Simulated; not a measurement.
**BaO: sound and stiffness along [100], [110] and [111]**

Method: DFT PBEsol, scalar-relativistic, plane waves, PAW. Settings: 420 eV plane-wave cutoff, Γ-centred 8×8×8 mesh, fixed occupations. No spin polarisation.

The cell is fixed (symmetry leaves no force on the atoms) and stands under 0.0 GPa:
```cif
data_structure
_symmetry_space_group_name_H-M 'F-43m'
_symmetry_Int_Tables_number 216
_cell_length_a 5.8614
_cell_length_b 5.8614
_cell_length_c 5.8614
_cell_angle_alpha 90.000
_cell_angle_beta 90.000
_cell_angle_gamma 90.000
_cell_volume 201.37
loop_
_atom_site_label
_atom_site_type_symbol
_atom_site_symmetry_multiplicity
_atom_site_Wyckoff_symbol
_atom_site_fract_x
_atom_site_fract_y
_atom_site_fract_z
_atom_site_occupancy
Ba1 Ba 4 a 0.00000 0.00000 0.00000 1
O1 O 4 d 0.25000 0.25000 0.75000 1
```

The cell is the ideal cubic zincblende prototype; this isn't the usual structure of the compound.

With ions relaxed, on the cubic axes: C11 = 60.2, C12 = 51.2, C44 = 16.8 GPa. The density is 5.057 g/cm³. Zone-centre modes weren't checked beside this run.

Task: Is the crystal stable against strain, and how anisotropic is it?

Result: Born's conditions hold: C11 + 2C12 = 162.6, C11 − C12 = 9.1 and C44 = 16.8 GPa are all positive. B = (C11 + 2C12)/3 = 54.2 GPa. The two shear moduli are C44 and C′ = (C11 − C12)/2 = 4.5 GPa, so Zener's ratio is A = C44/C′ = 3.71: the tetragonal shear C′ is the soft one, as in many fcc and bcc metals and zincblende crystals. The Cauchy pressure C12 − C44 is 34.4 GPa; it would vanish for pair forces between atoms on inversion centres at zero pressure, and a positive value is usual with metallic or many-body binding, and where atoms off inversion centres relax under shear, which lowers C44.

Task: Give the sound speeds along the three symmetry directions.

Result: The Christoffel equation gives ρv² for each branch:
| direction | branch | ρv² | GPa | v (m/s) |
| --- | --- | --- | --- | --- |
| [100] | L | C11 | 60.2 | 3451 |
| [100] | T (×2) | C44 | 16.8 | 1824 |
| [110] | L | (C11 + C12 + 2C44)/2 | 72.5 | 3787 |
| [110] | T, u ∥ [001] | C44 | 16.8 | 1824 |
| [110] | T, u ∥ [1-10] | (C11 − C12)/2 | 4.5 | 946 |
| [111] | L | (C11 + 2C12 + 4C44)/3 | 76.6 | 3892 |
| [111] | T (×2) | (C11 − C12 + C44)/3 | 8.6 | 1306 |

In a piezoelectric crystal some branches stiffen further, which is left out.

Task: How does Young's modulus depend on direction?

Result: Inverting gives S11 = 75.634, S12 = -34.741, S44 = 59.453 TPa⁻¹. Along a unit vector (l, m, n), 1/E = S11 − 2(S11 − S12 − S44/2)(l²m² + m²n² + n²l²), where the last bracket is 0, 1/4 and 1/3 for [100], [110] and [111]: E = 13, 28 and 46 GPa. With A > 1 the body diagonal is stiffest. For a film on (001), the biaxial modulus is C11 + C12 − 2C12²/C11 = 24 GPa and the normal strain is −2C12/C11 = -1.70 times the in-plane one.

Run time: the PBEsol elastic-constant run behind this (2 atoms in its input) took 2.2 min of wall time on one thread (processor not recorded). Launch command: `dft run input.yaml --threads 1 --pin off --max-ram 1228MiB --backend cpu --events-out ev --progress --plain --runs-dir out`. The program was a development build.
